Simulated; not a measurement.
Single sheet of Si (a trial structure of the honeycomb type):

```xyz
2
Lattice="3.8472 0.0000 0.0000 -1.9236 3.3318 0.0000 0.0000 0.0000 28.0000" Properties=species:S:1:pos:R:3 pbc="T T F"
Si    0.0000    2.2212   14.2362
Si    1.9236    1.1106   13.7638
```

Theory: DFT PBE+D3(BJ), scalar-relativistic, plane waves, PAW. Cutoff 420 eV; k points 15×15×1 on the computed 4-atom cell (Γ-centred); Gaussian smearing, width 0.10 eV; no spin polarisation. The sheet is isolated along c (Coulomb cut-off).

Two copies are stacked at this cell; shifts count in fractions of a and b, turns are about the origin, and heights relax. Binding counts from two free sheets, negative where bound; one atom of each layer keeps its place in the plane. 'Not resolved' marks a semimetal whose crossing may lie between the sampled points.

(1) Order the stackings from most to least strongly bound.
A. Upper layer shifted by (0.667, 0.333)
B. Upper layer shifted by (0, 0)
C. Upper layer turned by 180 degrees and shifted by (0, 0)
D. Upper layer shifted by (0.333, 0.667)
E. Upper layer shifted by (0.5, 0)
F. Upper layer turned by 180 degrees and shifted by (0.333, 0.667)
G. Upper layer turned by 180 degrees and shifted by (0.5, 0)

An atom lies near a switch of its D3 coefficient C6 between reference coordination numbers, so the dispersion energy changes steeply there and can make or shift the minimum. Gaps are read on the k points sampled, so a band crossing between them can be missed.

Answers

(1) A (-60.1 meV/Å²), B (-53.4 meV/Å²), C (-49.6 meV/Å²), E (-46.0 meV/Å²), G (-45.9 meV/Å²), F (-43.9 meV/Å²), D (-31.8 meV/Å²).

Wall-clock times, where recorded: PBE+D3(BJ) cell relaxation (2 atoms), 78 s on one thread of AMD EPYC 7571; PBE+D3(BJ) relaxation (7 runs, 4 atoms), 1.8 to 4.9 min each on one thread (processor not recorded). The times give a sense of scale, and aren't a controlled comparison. Some hosts were shared with other jobs. The program was a development build.
